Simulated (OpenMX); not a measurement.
# CuO (F-43m) in OpenMX: notebook

The runs below take CuO through single point, with PBE, PBE+D3, PBE+D3(BJ), PBE+D4.

Program: OpenMX 3.8.5. These are calculated values, not measurements. Logs are shortened: lines on timing, memory, paths and dates and some standing lists are left out, and cuts for length are marked.

### Step 1. The crystal as given

It takes space group F-43m (No. 216, cubic). The conventional cell has a = 4.655 Å, b = 4.655 Å, c = 4.655 Å, α = 90.00°, β = 90.00°, γ = 90.00°. Cu (site symmetry -43m) is surrounded by 4 O at 2.02 Å. O (site symmetry -43m) is surrounded by 4 Cu at 2.02 Å.

Measurements of this composition are mostly on another form, of space group No. 15.

### Step 2. Single point, PBE

Input file run.py:

```python
from ase import Atoms
from ase.calculators.openmx import OpenMX

atoms = Atoms(['Cu', 'O'],
              cell=[[0.0, 2.32725273, 2.32725273], [2.32725273, 0.0, 2.32725273], [2.32725273, 2.32725273, 0.0]],
              scaled_positions=[[0.0, 0.0, 0.0], [0.25, 0.25, 0.25]],
              pbc=True)

def calculator():
    omx = OpenMX(
        label='CuO',
        command='openmx',
        nohup=True,
        xc='GGA-PBE',
        kpts=(7, 7, 7),
        system_currentdirectory='./',
        data_path='./DFT_DATA13',
        level_of_fileout=0,
        definition_of_atomic_species=[['Cu', 'Cu6.0H-s3p2d2', 'Cu_PBE13H'], ['O', 'O6.0-s2p2d1', 'O_PBE13']],
        atoms_speciesandcoordinates_unit='Ang',
        atoms_speciesandcoordinates=[['1', 'Cu', '0', '0', '0', 9.5, 9.5], ['2', 'O', '0', '0', '0', 3.0, 3.0]],
        scf_spinpolarization='off',
        scf_electronictemperature=580.226,
        scf_energycutoff=500.0,
        scf_maxiter=100,
        scf_eigenvaluesolver='band',
        scf_mixing_type='rmm-diisk',
        scf_init_mixing_weight=0.05,
        scf_min_mixing_weight=0.001,
        scf_max_mixing_weight=0.3,
        scf_mixing_history=25,
        scf_mixing_startpulay=8,
        scf_criterion=1e-08,
    )
    return omx

atoms.calc = calculator()
print('stress_eV_A3', atoms.get_stress().round(8).tolist())
print('forces_eV_A', atoms.get_forces().round(6).tolist())
print('energy_eV', round(atoms.get_potential_energy(), 6))
```

Potentials or basis: OpenMX 2013 PBE set, Cu6.0H-s3p2d2, O6.0-s2p2d1, grid cutoff 500 Ry.

The run is started by

```console
$ python run.py > run.log
```

What it wrote:

```text
Required cutoff energy (Ryd) for 3D-grids = 500.0000
      Used cutoff energy (Ryd) for 3D-grids = 495.9995, 495.9995, 495.9995
  Num. of grids of a-, b-, and c-axes = 36, 36, 36

  Num.Grid1.    36
  Num.Grid2.    36
  Num.Grid3.    36

  Cell_Volume =    170.120694994390 (Bohr^3)
  GridVol     =      0.003646276899 (Bohr^3)
  Cell vectors (bohr) of the grid cell (gtv)
    gtv_a =  0.000000000000,  0.122163054608,  0.122163054608
    gtv_b =  0.122163054608,  0.000000000000,  0.122163054608
    gtv_c =  0.122163054608,  0.122163054608,  0.000000000000
    |gtv_a| =  0.172764648647
    |gtv_b| =  0.172764648647
    |gtv_c| =  0.172764648647

***********************************************************

***********************************************************
                  SCF history at MD= 1
***********************************************************

   SCF=   1  NormRD=  1.000000000000  Uele= -32.913662252064
   SCF=   2  NormRD=  1.607088212825  Uele= -32.877587628720
   SCF=   3  NormRD=  1.538214181730  Uele= -32.865238125295
   SCF=   4  NormRD=  0.880195171199  Uele= -32.716155318950
   SCF=   5  NormRD=  0.578452826603  Uele= -32.402656503493
   SCF=   6  NormRD=  0.398816955297  Uele= -32.163719479195
   SCF=   7  NormRD=  0.285187480352  Uele= -32.092096887124
   SCF=   8  NormRD=  0.202368284782  Uele= -32.049570262231
   SCF=   9  NormRD=  0.078371901818  Uele= -32.023871566377
   SCF=  10  NormRD=  0.017831483075  Uele= -31.993697828450
   SCF=  11  NormRD=  0.001254482867  Uele= -31.991495917858
   SCF=  12  NormRD=  0.000309799689  Uele= -31.991060793499
   SCF=  13  NormRD=  0.000029684939  Uele= -31.991147828093
   SCF=  14  NormRD=  0.000005122677  Uele= -31.991137195302
   SCF=  15  NormRD=  0.000000885551  Uele= -31.991133443566
   SCF=  16  NormRD=  0.000000231413  Uele= -31.991132998296
   SCF=  17  NormRD=  0.000000050864  Uele= -31.991132852336
   SCF=  18  NormRD=  0.000000003760  Uele= -31.991132804773
   SCF=  19  NormRD=  0.000000000637  Uele= -31.991132801496

***********************************************************
        Total energy (Hartree) at MD = 1
***********************************************************

  Uele.        -31.991132801496

  Ukin.        125.811615881651
  UH0.       -1755.634006148057
  UH1.           0.017727744967
  Una.        -130.039316389541
  Unl.           1.026153387337
  Uxc0.        -12.715017678421
  Uxc1.        -12.715017678421
  Ucore.      1570.292237291436
  Uhub.          0.000000000000
  Ucs.           0.000000000000
  Uzs.           0.000000000000
  Uzo.           0.000000000000
  Uef.           0.000000000000
  UvdW           0.000000000000
  Utot.       -213.955623589050

  Note:
[... 19 lines left out ...]
  (see also PRB 72, 045121(2005) for the energy contributions)

  Chemical potential (Hartree)      -0.229347381585

***********************************************************
           Eigenvalues (Hartree) of SCF KS-eq.
***********************************************************

   Chemical Potential (Hatree) =  -0.22934738158454
   Number of States            =  25.00000000000005
   Eigenvalues
              Up-spin           Down-spin

   kloop=0
   k1=  -0.42857 k2=  -0.42857 k3=  -0.42857

    1   -4.34715450241258  -4.34715450241258
    2   -2.78315155937505  -2.78315155937505
    3   -2.78315152324891  -2.78315152324891
    4   -2.78310687811044  -2.78310687811044
    5   -0.87661381385666  -0.87661381385666
    6   -0.41907431820698  -0.41907431820698
[... 11 lines left out ...]
   18    0.56983886137121   0.56983886137121
   19    0.56984014398961   0.56984014398961
   [... 13 higher levels ...]

   kloop=1
   k1=  -0.42857 k2=  -0.42857 k3=  -0.28571

    1   -4.34715523270711  -4.34715523270711
    2   -2.78318994062106  -2.78318994062106
    3   -2.78316610581277  -2.78316610581277
    4   -2.78306737796352  -2.78306737796352
    5   -0.87677516555466  -0.87677516555466
    6   -0.41523603984364  -0.41523603984364
[... 11 lines left out ...]
   18    0.45129149343510   0.45129149343510
   19    0.63120874339231   0.63120874339231
   [... 13 higher levels ...]

   [... 169 further k-points ...]

   kloop=171
   k1=   0.00000 k2=  -0.00000 k3=   0.00000

    1   -4.34709867611893  -4.34709867611893
    2   -2.78311845737228  -2.78311845737228
    3   -2.78311842202779  -2.78311842202779
    4   -2.78290245876607  -2.78290245876607
    5   -0.89574623626592  -0.89574623626592
    6   -0.38928781940198  -0.38928781940198
[... 11 lines left out ...]
   18    0.60769257549208   0.60769257549208
   19    0.62873724284288   0.62873724284288
   [... 13 higher levels ...]

***********************************************************
                   Mulliken populations
***********************************************************

  Total spin moment (muB)   0.000000000

                    Up spin      Down spin     Sum           Diff
      1   Cu      9.294425079  9.294425079  18.588850157   0.000000000
      2    O      3.205574921  3.205574921   6.411149843   0.000000000

 Sum of MulP: up   =    12.50000 down          =    12.50000
              total=    25.00000 ideal(neutral)=    25.00000

  Decomposed Mulliken populations

    1   Cu          Up spin      Down spin     Sum           Diff
            multiple
  s           0    1.000664642  1.000664642   2.001329285   0.000000000
   sum over m      1.000664642  1.000664642   2.001329285   0.000000000
  s           1    0.210149883  0.210149883   0.420299766   0.000000000
   sum over m      0.210149883  0.210149883   0.420299766   0.000000000
  s           2    0.000689264  0.000689264   0.001378528   0.000000000
   sum over m      0.000689264  0.000689264   0.001378528   0.000000000
   sum over m+mul  1.211503789  1.211503789   2.423007578   0.000000000
  px          0    0.999270732  0.999270732   1.998541463   0.000000000
  py          0    0.999270731  0.999270731   1.998541462   0.000000000
  pz          0    0.999270731  0.999270731   1.998541462   0.000000000
   sum over m      2.997812194  2.997812194   5.995624388   0.000000000
  px          1    0.113411959  0.113411959   0.226823918   0.000000000
  py          1    0.113411989  0.113411989   0.226823978   0.000000000
  pz          1    0.113411967  0.113411967   0.226823935   0.000000000
   sum over m      0.340235915  0.340235915   0.680471831   0.000000000
   sum over m+mul  3.338048109  3.338048109   6.676096218   0.000000000
  d3z^2-r^2   0    0.976635225  0.976635225   1.953270450   0.000000000
  dx^2-y^2    0    0.976635219  0.976635219   1.953270439   0.000000000
  dxy         0    0.899637278  0.899637278   1.799274555   0.000000000
  dxz         0    0.899637301  0.899637301   1.799274602   0.000000000
  dyz         0    0.899637405  0.899637405   1.799274809   0.000000000
   sum over m      4.652182427  4.652182427   9.304364855   0.000000000
  d3z^2-r^2   1    0.012892794  0.012892794   0.025785588   0.000000000
  dx^2-y^2    1    0.012892801  0.012892801   0.025785603   0.000000000
  dxy         1    0.022301722  0.022301722   0.044603445   0.000000000
  dxz         1    0.022301734  0.022301734   0.044603468   0.000000000
  dyz         1    0.022301701  0.022301701   0.044603402   0.000000000
   sum over m      0.092690753  0.092690753   0.185381506   0.000000000
   sum over m+mul  4.744873180  4.744873180   9.489746361   0.000000000

    2    O          Up spin      Down spin     Sum           Diff
            multiple
  s           0    0.913033467  0.913033467   1.826066933   0.000000000
   sum over m      0.913033467  0.913033467   1.826066933   0.000000000
  s           1   -0.003445945 -0.003445945  -0.006891890   0.000000000
   sum over m     -0.003445945 -0.003445945  -0.006891890   0.000000000
   sum over m+mul  0.909587522  0.909587522   1.819175043   0.000000000
  px          0    0.767428498  0.767428498   1.534856996   0.000000000
  py          0    0.767428569  0.767428569   1.534857138   0.000000000
  pz          0    0.767428552  0.767428552   1.534857105   0.000000000
   sum over m      2.302285619  2.302285619   4.604571238   0.000000000
  px          1   -0.004142885 -0.004142885  -0.008285770   0.000000000
  py          1   -0.004142863 -0.004142863  -0.008285726   0.000000000
  pz          1   -0.004142863 -0.004142863  -0.008285726   0.000000000
   sum over m     -0.012428611 -0.012428611  -0.024857222   0.000000000
   sum over m+mul  2.289857008  2.289857008   4.579714016   0.000000000
  d3z^2-r^2   0    0.000950968  0.000950968   0.001901936   0.000000000
  dx^2-y^2    0    0.000950967  0.000950967   0.001901935   0.000000000
  dxy         0    0.001409486  0.001409486   0.002818972   0.000000000
  dxz         0    0.001409486  0.001409486   0.002818972   0.000000000
  dyz         0    0.001409484  0.001409484   0.002818969   0.000000000
   sum over m      0.006130392  0.006130392   0.012260784   0.000000000
   sum over m+mul  0.006130392  0.006130392   0.012260784   0.000000000

***********************************************************
       xyz-coordinates (Ang) and forces (Hartree/Bohr)
***********************************************************

<coordinates.forces
  2
    1    Cu     0.00000   0.00000   0.00000  -0.000226515734 -0.000226421192 -0.000226442581
    2     O     1.16363   1.16363   1.16363   0.000231254779  0.000231160285  0.000231181641
coordinates.forces>

***********************************************************
       Fractional coordinates of the final structure
***********************************************************

     1     Cu     0.00000000000000   0.00000000000000   0.00000000000000
     2      O     0.25000000000000   0.25000000000000   0.25000000000000
```

It took 44 s on 1 thread of Arm Neoverse V2, shared host; peak memory 0.54 GiB.

What came out:

```yaml
Free_energy: -5822.0508 eV
Pressure: -7.1 GPa
Band_gap_on_the_k_mesh: none (metal or under the smearing width)
Mulliken_charges: Cu +0.41; O -0.41 e
```

Caveat: Mulliken charges move with the basis; the basis of atomic orbitals isn't converged, which shifts pressures, moduli and gaps; an odd number of electrons without spin polarisation forces a metal; a magnetic or distorted state may lie lower; the run has no spin polarisation; semilocal functionals often make such compounds metallic where correlation or magnetic order opens a gap, which also shifts bond lengths.

### Step 3. Single point, PBE+D3

run.py: that of step 2 with these lines changed.

```diff
@@ -2,2 +2,4 @@
 from ase.calculators.openmx import OpenMX
+from ase.calculators.mixing import SumCalculator
+from dftd3.ase import DFTD3
 
@@ -34,3 +36,3 @@
     )
-    return omx
+    return SumCalculator([omx, DFTD3(method='pbe', damping='d3zero')])
 
@@ -40 +42,2 @@
 print('energy_eV', round(atoms.get_potential_energy(), 6))
+print('dispersion_eV', round(atoms.calc.mixer.calcs[1].get_potential_energy(atoms), 6))
```

Potentials or basis: OpenMX 2013 PBE set, Cu6.0H-s3p2d2, O6.0-s2p2d1, grid cutoff 500 Ry.

The run is started by

```console
$ python run.py > run.log
```

It took 45 s on 1 thread of Arm Neoverse V2, shared host; peak memory 0.54 GiB.

Results (log left out):

- Free energy: -5822.4310 eV
- Pressure: -8.5 GPa
- Band gap on the k mesh: none (metal or under the smearing width)
- Mulliken charges: Cu +0.41; O -0.41 e
- Dispersion energy per atom: -0.190 eV

Levels at points of the mesh, in eV from the Fermi level:
```csv
k point,band 10,band 11,band 12,band 13,band 14,band 15,band 16,band 17
"(0.00, 0.00, 0.00)",-1.95,0.72,0.74,0.74,1.32,14.77,14.77,14.78
```

Caveat: Mulliken charges move with the basis; the basis of atomic orbitals isn't converged, which shifts pressures, moduli and gaps; an odd number of electrons without spin polarisation forces a metal; a magnetic or distorted state may lie lower; the run has no spin polarisation; semilocal functionals often make such compounds metallic where correlation or magnetic order opens a gap, which also shifts bond lengths; pairwise dispersion overbinds metals, which lowers pressure and volume.

### Step 4. Single point, PBE+D3(BJ)

run.py: that of step 3 with these lines changed.

```diff
@@ -36,3 +36,3 @@
     )
-    return SumCalculator([omx, DFTD3(method='pbe', damping='d3zero')])
+    return SumCalculator([omx, DFTD3(method='pbe', damping='d3bj')])
```

The run is started by

```console
$ python run.py > run.log
```

It took 47 s on 1 thread of Arm Neoverse V2, shared host; peak memory 0.54 GiB.

Results (log left out):

| Item | Value |
| --- | --- |
| Free energy | -5822.5050 eV |
| Pressure | -10.1 GPa |
| Band gap on the k mesh | none (metal or under the smearing width) |
| Mulliken charges | Cu +0.41; O -0.41 e |
| Dispersion energy per atom | -0.227 eV |

Levels at points of the mesh, in eV from the Fermi level:
```
           k point  band 10  band 11  band 12  band 13  band 14  band 15  band 16  band 17
(0.00, 0.00, 0.00)    -1.95     0.72     0.74     0.74     1.32    14.77    14.77    14.78
```

Caveat: Mulliken charges move with the basis; the basis of atomic orbitals isn't converged, which shifts pressures, moduli and gaps; an odd number of electrons without spin polarisation forces a metal; a magnetic or distorted state may lie lower; the run has no spin polarisation; semilocal functionals often make such compounds metallic where correlation or magnetic order opens a gap, which also shifts bond lengths; pairwise dispersion overbinds metals, which lowers pressure and volume. With open d or f shells a metallic result of PBE can be an artefact of self-interaction; +U or a hybrid may open a gap.

(Continued in part 2 of 2.)
